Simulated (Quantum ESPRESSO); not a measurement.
# PtS (Fm-3m) in Quantum ESPRESSO: reference runs, part 2 of 2

Quantum ESPRESSO 7.5. Earlier steps stand in the parts before.

### Step 7. Single point, PBE, 18.98 Å³/atom

The input, pw.in:

```
&CONTROL
  calculation = 'scf'
  prefix = 'pwscf'
  outdir = './tmp'
  pseudo_dir = './pseudo'
  tprnfor = .true.
  tstress = .true.
  disk_io = 'nowf'
/
&SYSTEM
  ibrav = 0
  nat = 2
  ntyp = 2
  ecutwfc = 55
  ecutrho = 440
  nbnd = 18
  occupations = 'smearing'
  smearing = 'fd'
  degauss = 0.00367493
/
&ELECTRONS
  conv_thr = 4d-10
  electron_maxstep = 120
  mixing_beta = 0.5
/
ATOMIC_SPECIES
Pt   195.0840 pt_pbe_v1.4.uspp.F.UPF
S     32.0600 s_pbe_v1.4.uspp.F.UPF
CELL_PARAMETERS angstrom
   0.0000000000    2.6675501800    2.6675501800
   2.6675501800    0.0000000000    2.6675501800
   2.6675501800    2.6675501800    0.0000000000
ATOMIC_POSITIONS crystal
Pt     0.5000000000    0.5000000000    0.5000000000
S      0.0000000000    0.0000000000    0.0000000000
K_POINTS automatic
9 9 9 0 0 0
```

Potentials or basis: SSSP 1.3 efficiency PBE.

Command:

```console
> OMP_NUM_THREADS=1 pw.x -in pw.in > pw.out
```

pw.out:

```text
This program is part of the open-source Quantum ESPRESSO suite
     for quantum simulation of materials; please cite
[... 9 lines left out ...]
     --------------------
     sticks:   dense  smooth     PW     G-vecs:    dense   smooth      PW
     Sum        1531     769    241                39957    14163    2421

     Using Slab Decomposition

     bravais-lattice index     =            0
     lattice parameter (alat)  =       7.1290  a.u.
     unit-cell volume          =     256.1913 (a.u.)^3
     number of atoms/cell      =            2
     number of atomic types    =            2
     number of electrons       =        22.00
     number of Kohn-Sham states=           18
     kinetic-energy cutoff     =      55.0000  Ry
     charge density cutoff     =     440.0000  Ry
     scf convergence threshold =      4.0E-10
     mixing beta               =       0.5000
     number of iterations used =            8  plain     mixing
     Exchange-correlation=  SLA  PW   PBX  PBC
                           (   1   4   3   4   0   0   0)

     celldm(1)=   7.128965  celldm(2)=   0.000000  celldm(3)=   0.000000
     celldm(4)=   0.000000  celldm(5)=   0.000000  celldm(6)=   0.000000

     crystal axes: (cart. coord. in units of alat)
               a(1) = (   0.000000   0.707107   0.707107 )
               a(2) = (   0.707107   0.000000   0.707107 )
               a(3) = (   0.707107   0.707107   0.000000 )

     reciprocal axes: (cart. coord. in units 2 pi/alat)
               b(1) = ( -0.707107  0.707107  0.707107 )
               b(2) = (  0.707107 -0.707107  0.707107 )
               b(3) = (  0.707107  0.707107 -0.707107 )

     PseudoPot. # 1 for Pt read from file:
     pt_pbe_v1.4.uspp.F.UPF
     Pseudo is Ultrasoft + core correction, Zval = 16.0
     Generated by new atomic code, or converted to UPF format
     Using radial grid of  985 points,  6 beta functions with:
                l(1) =   0
                l(2) =   0
                l(3) =   1
                l(4) =   1
                l(5) =   2
                l(6) =   2
     Q(r) pseudized with  8 coefficients,  rinner =    1.300   1.300   1.300
                                                       1.300   1.300

     PseudoPot. # 2 for S  read from file:
     s_pbe_v1.4.uspp.F.UPF
     Pseudo is Ultrasoft + core correction, Zval =  6.0
     Generated by new atomic code, or converted to UPF format
     Using radial grid of  907 points,  6 beta functions with:
                l(1) =   0
                l(2) =   0
                l(3) =   1
                l(4) =   1
                l(5) =   2
                l(6) =   2
     Q(r) pseudized with  8 coefficients,  rinner =    1.300   1.300   1.300
                                                       1.300   1.300

     atomic species   valence    mass     pseudopotential
     Pt               16.00   195.08400     Pt( 1.00)
     S                 6.00    32.06000     S ( 1.00)

     48 Sym. Ops., with inversion, found

   Cartesian axes

     site n.     atom                  positions (alat units)
         1        Pt     tau(   1) = (   0.7071068   0.7071068   0.7071068  )
         2        S      tau(   2) = (   0.0000000   0.0000000   0.0000000  )

     number of k points=    35  Fermi-Dirac smearing, width (Ry)=  0.0037
                       cart. coord. in units 2pi/alat
        k(    1) = (   0.0000000   0.0000000   0.0000000), wk =   0.0027435
        k(    2) = (   0.0785674   0.0785674  -0.0785674), wk =   0.0219479
        k(    3) = (   0.1571348   0.1571348  -0.1571348), wk =   0.0219479
        k(    4) = (   0.2357023   0.2357023  -0.2357023), wk =   0.0219479
        k(    5) = (   0.3142697   0.3142697  -0.3142697), wk =   0.0219479
        k(    6) = (   0.1571348   0.0000000  -0.0000000), wk =   0.0164609
[... 27 lines left out ...]
        k(   34) = (  -0.0000000  -0.4714045   0.6285394), wk =   0.0658436
        k(   35) = (  -0.0785674  -0.3928371   0.7071068), wk =   0.0658436

     Dense  grid:    39957 G-vectors     FFT dimensions: (  48,  48,  48)

     Smooth grid:    14163 G-vectors     FFT dimensions: (  36,  36,  36)

     Initial potential from superposition of free atoms

     starting charge      21.5000, renormalised to      22.0000

     negative rho (up, down):  1.896E-01 0.000E+00
     Starting wfcs are   16 randomized atomic wfcs +    2 random wfcs

     Self-consistent Calculation

     iteration #  1     ecut=    55.00 Ry     beta= 0.50
     Davidson diagonalization with overlap
     ethr =  1.00E-02,  avg # of iterations =  5.2

     negative rho (up, down):  1.755E-01 0.000E+00

     total energy              =    -234.10574358 Ry
     estimated scf accuracy    <       1.49833418 Ry

     iteration #  2     ecut=    55.00 Ry     beta= 0.50
     Davidson diagonalization with overlap
     ethr =  6.81E-03,  avg # of iterations =  2.0
[... 60 lines left out ...]
     iteration #  9     ecut=    55.00 Ry     beta= 0.50
     Davidson diagonalization with overlap
     ethr =  4.99E-12,  avg # of iterations =  3.3

     negative rho (up, down):  1.783E-01 0.000E+00

     End of self-consistent calculation

          k = 0.0000 0.0000 0.0000 (  1807 PWs)   bands (ev):

   -40.2767 -40.2767 -40.2767  -2.4677   9.1184   9.1184   9.1474   9.1474
     9.1474   9.9951   9.9951   9.9951  12.7064  22.7108  22.7108  22.7108
    22.7344  25.5596

          k = 0.0786 0.0786-0.0786 (  1789 PWs)   bands (ev):

   -40.2779 -40.2769 -40.2769  -2.3471   8.4716   8.4716   8.4939   9.2375
     9.2375   9.8274  10.7895  10.7895  13.6238  21.1767  22.3255  22.3255
    23.6543  24.1655
[... 193 lines left out ...]
          k =-0.0786-0.3928 0.7071 (  1758 PWs)   bands (ev):

   -40.2842 -40.2829 -40.2806  -1.1959   6.4739   7.0886   7.2224  10.0334
    10.1167  10.4507  10.4630  11.0777  15.8370  19.1226  19.8386  20.5759
    24.5703  25.6457

     the Fermi energy is    11.7676 ev

!    total energy              =    -234.76265092 Ry
     estimated scf accuracy    <          6.7E-11 Ry
     smearing contrib. (-TS)   =      -0.00060979 Ry
     internal energy E=F+TS    =    -234.76204113 Ry

     The total energy is F=E-TS. E is the sum of the following terms:
     one-electron contribution =     -57.68265194 Ry
     hartree contribution      =      41.61718775 Ry
     xc contribution           =     -65.15292579 Ry
     ewald contribution        =    -153.54365114 Ry

     convergence has been achieved in   9 iterations

     negative rho (up, down):  1.783E-01 0.000E+00

     Forces acting on atoms (cartesian axes, Ry/au):

     atom    1 type  1   force =     0.00000000    0.00000000    0.00000000
     atom    2 type  2   force =     0.00000000    0.00000000    0.00000000

     Total force =     0.000000     Total SCF correction =     0.000000

     Computing stress (Cartesian axis) and pressure

     negative rho (up, down):  1.783E-01 0.000E+00
          total   stress  (Ry/bohr**3)                   (kbar)     P=     -163.85
  -0.00111384   0.00000000   0.00000000         -163.85        0.00        0.00
   0.00000000  -0.00111384   0.00000000            0.00     -163.85        0.00
  -0.00000000  -0.00000000  -0.00111384           -0.00       -0.00     -163.85

=------------------------------------------------------------------------------=
   JOB DONE.
=------------------------------------------------------------------------------=
```

Wall time 29 s (1 thread of Arm Neoverse V1, shared host); peak memory 0.18 GiB.

Results:

```
Free energy            : -3194.1086 eV
Pressure               : -16.4 GPa
Band gap on the k mesh : none (metal or under the smearing width)
```

### Step 8. Single point, PBE, 19.36 Å³/atom

pw.in: that of step 7 with these lines changed.

```diff
@@ -29,5 +29,5 @@
 CELL_PARAMETERS angstrom
-   0.0000000000    2.6675501800    2.6675501800
-   2.6675501800    0.0000000000    2.6675501800
-   2.6675501800    2.6675501800    0.0000000000
+   0.0000000000    2.6852165901    2.6852165901
+   2.6852165901    0.0000000000    2.6852165901
+   2.6852165901    2.6852165901    0.0000000000
 ATOMIC_POSITIONS crystal
```

Command:

```console
> OMP_NUM_THREADS=1 pw.x -in pw.in > pw.out
```

Wall time 28 s (1 thread of Arm Neoverse V1, shared host); peak memory 0.19 GiB.

The run converged. Its results:

- Free energy: -3194.0287 eV
- Pressure: -17.4 GPa
- Band gap on the k mesh: none (metal or under the smearing width)

### Step 9. Single point, PBE, 19.74 Å³/atom

pw.in: that of step 8 with these lines changed.

```diff
@@ -29,5 +29,5 @@
 CELL_PARAMETERS angstrom
-   0.0000000000    2.6852165901    2.6852165901
-   2.6852165901    0.0000000000    2.6852165901
-   2.6852165901    2.6852165901    0.0000000000
+   0.0000000000    2.7026535500    2.7026535500
+   2.7026535500    0.0000000000    2.7026535500
+   2.7026535500    2.7026535500    0.0000000000
 ATOMIC_POSITIONS crystal
```

Potentials or basis: SSSP 1.3 efficiency PBE.

Command:

```console
> OMP_NUM_THREADS=1 pw.x -in pw.in > pw.out
```

It took 28 s on 1 thread of Arm Neoverse V1, shared host; peak memory 0.19 GiB.

The run converged. Its results:

| Item | Value |
| --- | --- |
| Free energy | -3193.9443 eV |
| Pressure | -18.3 GPa |
| Band gap on the k mesh | none (metal or under the smearing width) |

### Step 10. Single point, PBE, 20.12 Å³/atom

pw.in: that of step 9 with these lines changed.

```diff
@@ -29,5 +29,5 @@
 CELL_PARAMETERS angstrom
-   0.0000000000    2.7026535500    2.7026535500
-   2.7026535500    0.0000000000    2.7026535500
-   2.7026535500    2.7026535500    0.0000000000
+   0.0000000000    2.7198683680    2.7198683680
+   2.7198683680    0.0000000000    2.7198683680
+   2.7198683680    2.7198683680    0.0000000000
 ATOMIC_POSITIONS crystal
```

Command:

```console
> OMP_NUM_THREADS=1 pw.x -in pw.in > pw.out
```

It took 29 s on 1 thread of Arm Neoverse V1, shared host; peak memory 0.19 GiB.

The run converged. Its results:

```
Free energy            : -3193.8560 eV
Pressure               : -19.1 GPa
Band gap on the k mesh : none (metal or under the smearing width)
```

### Step 11. Equation of state, PBE

Potentials or basis: SSSP 1.3 efficiency PBE.

No new run: the results of the series are fitted here.

Results:

```yaml
Equilibrium_volume: "16.11 Å³/atom (rough: see the caveat)"
Bulk_modulus: 152 GPa (rough)
```

Energy against volume, from the lowest point:
| volume (Å³/atom) | energy (meV/atom) |
| --- | --- |
| 17.843 | 0.00 |
| 18.223 | 30.31 |
| 18.602 | 64.33 |
| 18.982 | 101.55 |
| 19.361 | 141.47 |
| 19.741 | 183.69 |
| 20.121 | 227.86 |

Caveat: the minimum lies near or beyond the end of the volumes run.

### Step 12. Summary

| task | cell | gap on the mesh (eV) | pressure (GPa) |
| --- | --- | --- | --- |
| single point | as given | none | -16.4 |
| single point | atoms moved at random, drawn with an rms of 0.05 Å | none | -16.3 |
| equation of state | as given | - | - |

Alike in all rows: level PBE; potentials or basis SSSP 1.3 efficiency PBE; no spin polarisation; k mesh 9 × 9 × 9; cutoff (eV) 748; smearing fermi-dirac 0.05 eV.

Caveats: so large a pressure means that the cell lies far from this level's equilibrium, or that cutoff or potentials fall short (some runs); the minimum lies near or beyond the end of the volumes run (some runs).

Absolute energies hang on the potentials; compare differences alone.
